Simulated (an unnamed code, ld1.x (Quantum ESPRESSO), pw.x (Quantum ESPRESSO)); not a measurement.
# Equation-of-state test of one PAW potential (Zn (Z = 30))

* Element: Zn
* Generator: ld1.x (Quantum ESPRESSO) 7.5
* Type: PAW
* Functional: PBEsol
* Relativity: scalar-relativistic
* Frozen core: [Ne]
* Valence charge: 20
* Reference configuration: 3s2 3p6 3d10 4s2 4p0
* Partial waves: 3s (bound): rcut 1.05, rcutus 1.20 bohr; 4s (bound): rcut 1.05, rcutus 1.20 bohr; 3p (bound): rcut 1.00, rcutus 1.20 bohr; 4p (bound, empty): rcut 1.00, rcutus 1.20 bohr; 3d (bound): rcut 1.30, rcutus 1.45 bohr; 3d channel at 0.3 Ry: rcut 1.30, rcutus 1.45 bohr
* Local potential: all-electron potential smoothed inside 0.95 bohr (lloc = -1)
* Core correction: Bessel-smoothed model core inside 1.15 bohr
* Augmentation charge: PSQ, inside the norm-conserving radii

Crystal test: fcc Zn in pw.x 7.5, no spin, 15³ k-points, Fermi–Dirac smearing 0.01 Ry, cutoffs 135/900 Ry. The lattice is a test structure that the element need not adopt, and mesh and smearing are coarse.

pw.x input:

```
&control
  calculation='scf', prefix='x', pseudo_dir='./', outdir='./tmp', tstress=.true., disk_io='none'
/
&system
  ibrav=0, nat=1, ntyp=1, ecutwfc=135, ecutrho=900, nbnd=18,
  occupations='smearing', smearing='fd', degauss=0.01
/
&electrons
  conv_thr=1e-09, mixing_beta=0.4, electron_maxstep=70
/
ATOMIC_SPECIES
Zn 1.0 Zn.UPF
CELL_PARAMETERS angstrom
  0.00000000 1.92123004 1.92123004
  1.92123004 0.00000000 1.92123004
  1.92123004 1.92123004 0.00000000
ATOMIC_POSITIONS crystal
Zn 0.0000 0.0000 0.0000
K_POINTS automatic
15 15 15 0 0 0
```

```bash
pw.x < Zn.scf.in > Zn.scf.out
```

Question: How does the run end?

Answer: Failed (cdiaghg: S matrix not positive definite). The atomic test gives a lowest overlap eigenvalue of -57.34 in the p channel. The ghost test of this file was not conclusive. Its overlap operator is not positive definite. The log shows:

```
Message from routine setup:
     using ibrav=0 with symmetry is DISCOURAGED, use correct ibrav instead
     lattice parameter (alat)  =       5.1344  a.u.
     unit-cell volume          =      95.7116 (a.u.)^3
     number of electrons       =        20.00
     number of Kohn-Sham states=           18
     kinetic-energy cutoff     =     135.0000  Ry
     charge density cutoff     =     900.0000  Ry
     scf convergence threshold =      1.0E-09
     Exchange-correlation= SLA  PW   PSX  PSC
     number of k points=   120  Fermi-Dirac smearing, width (Ry)=  0.0100
     iteration #  1     ecut=   135.00 Ry     beta= 0.40
     Error in routine cdiaghg (55):
     S matrix not positive definite
```
